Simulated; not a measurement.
# Two states of SrFeO₃

```
Fe O Sr
1.0
     3.89597    0.00000    0.00000
     0.00000    3.89597    0.00000
     0.00000    0.00000    7.79194
Fe O Sr
2 6 2
Direct
  0.00000 0.00000 0.00000
  0.00000 0.00000 0.50000
  0.50000 0.00000 0.00000
  0.50000 0.00000 0.50000
  0.00000 0.50000 0.00000
  0.00000 0.50000 0.50000
  0.00000 0.00000 0.25000
  0.00000 0.00000 0.75000
  0.50000 0.50000 0.25000
  0.50000 0.50000 0.75000
```

Single point with PBE, with U_eff = 6.89 eV on Fe d (all-electron-ortho-atomic projectors). Cutoff 420 eV, PAW datasets, 6×6×3 Γ-centred k mesh, gaussian filling (width 0.0994 eV).

State A: Fe1 up, Fe2 up (collinear spin). State B: Fe1 up, Fe2 down (collinear spin).

Task: Compare the two self-consistent states.

Result: State A is lower by 17.8 meV an atom at zero smearing.

```json
{"state": "A", "free energy (meV/atom)": "0.0", "largest moment in a small sphere (μB)": "3.73", "net moment (μB/cell)": "8.38", "gap on mesh (eV)": "metal", "pressure (GPa)": "3.7", "largest force (eV/Å)": "0.00"}
{"state": "B", "free energy (meV/atom)": "17.5", "largest moment in a small sphere (μB)": "3.71", "net moment (μB/cell)": "0.00", "gap on mesh (eV)": "metal", "pressure (GPa)": "4.4", "largest force (eV/Å)": "0.00"}
```

Origin: a known structure type with other elements, at an estimated volume, so it need not be a known compound. Caveats: another magnetic order, which this cell may not hold, can open a gap.

Timing: of two timed runs behind this (inputs of 10 atoms), the shorter took 33 s of wall time and the longer 37 s, on 2 threads (processor not recorded). The program was a development build.
